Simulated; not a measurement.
Method: DFT PBE, scalar-relativistic, plane waves, PAW. The screen uses 420 eV, coarse Γ-centred meshes (up to 0.6 Å⁻¹ on the start cell), Gaussian smearing of 0.2 eV, tolerances of 0.08 eV/Å and 0.8 GPa and 16 steps at most, with the symmetry of each start kept. No spin polarisation. Energies are free energies per atom, good to about 0.1 eV/atom between metallic cells, end volumes are rough, and groups of ends are read at 0.1 Å.

Two trial cells of Lu₅F₃, not yet relaxed:

A.

```yaml
crystal:
  lattice:
    - [1.75000, 1.01036, 13.66667]
    - [-1.75000, 1.01036, 13.66667]
    - [0.00000, -2.02073, 13.66667]
  atoms:
    - { symbol: Lu, position: [0.40000, 0.40000, 0.40000] }
    - { symbol: Lu, position: [0.60000, 0.60000, 0.60000] }
    - { symbol: Lu, position: [0.20000, 0.20000, 0.20000] }
    - { symbol: Lu, position: [0.80000, 0.80000, 0.80000] }
    - { symbol: Lu, position: [0.00000, 0.00000, 0.00000] }
    - { symbol: F, position: [0.10000, 0.10000, 0.10000] }
    - { symbol: F, position: [0.90000, 0.90000, 0.90000] }
    - { symbol: F, position: [0.50000, 0.50000, 0.50000] }
```

B.

```yaml
crystal:
  lattice:
    - [-5.25000, 5.25000, 2.63000]
    - [5.25000, -5.25000, 2.63000]
    - [5.25000, 5.25000, -2.63000]
  atoms:
    - { symbol: Lu, position: [0.72300, 0.57400, 0.29700] }
    - { symbol: Lu, position: [0.07400, 0.22300, 0.29700] }
    - { symbol: Lu, position: [0.92600, 0.77700, 0.70300] }
    - { symbol: Lu, position: [0.27700, 0.42600, 0.70300] }
    - { symbol: Lu, position: [0.42600, 0.72300, 0.14900] }
    - { symbol: Lu, position: [0.77700, 0.07400, 0.85100] }
    - { symbol: Lu, position: [0.25000, 0.75000, 0.50000] }
    - { symbol: Lu, position: [0.75000, 0.25000, 0.50000] }
    - { symbol: Lu, position: [0.57400, 0.27700, 0.85100] }
    - { symbol: Lu, position: [0.22300, 0.92600, 0.14900] }
    - { symbol: F, position: [0.25000, 0.25000, 0.00000] }
    - { symbol: F, position: [0.75000, 0.75000, 0.00000] }
    - { symbol: F, position: [0.83500, 0.33500, 0.17000] }
    - { symbol: F, position: [0.16500, 0.66500, 0.83000] }
    - { symbol: F, position: [0.66500, 0.83500, 0.50000] }
    - { symbol: F, position: [0.33500, 0.16500, 0.50000] }
```

Question: Which is lower as given, and which after relaxing?

Answer: As given, A is lower by 0.60 eV/atom. Relaxed, A is lower by 0.22 eV/atom, so the order holds. A goes from R-3m at 18.1 Å³/atom to R-3m at 23.4 Å³/atom and gains 0.15 eV/atom. B goes from I4/mcm at 18.1 Å³/atom to I4/mcm at 25.3 Å³/atom and gains 0.53 eV/atom. The closest pair in A goes from Lu–F at 2.44 Å to Lu–F at 2.36 Å. The closest pair in B goes from F–F and Lu–Lu at 2.63 Å to Lu–F at 2.07 Å. At the end: counting F atoms around Lu (those within 1.25 times the shortest such distance or 1.15 times the sum of covalent radii, 1.27 where that leaves under three; a plus sign parts nearer from farther groups; the shortest distance is added where it exceeds 1.18 times the sum of covalent radii; a slash parts the counts of unlike sites), A has Lu 2 from 4.1 Å/3 and B has Lu 1+2/8 from 4.2 Å.

Of two of the runs behind this (PBE cell relaxation; inputs of 8 to 16 atoms), the shorter took 9.3 min of wall time and the longer 32 min, on one thread of AMD EPYC 7R43 (Zen 3). Launch command: `dft run input.yaml --threads 1 --pin off --max-ram 2560MiB --backend cpu --events-out ev --progress --plain --runs-dir out`. The hosts were shared, so the times are rough. The program was a development build.
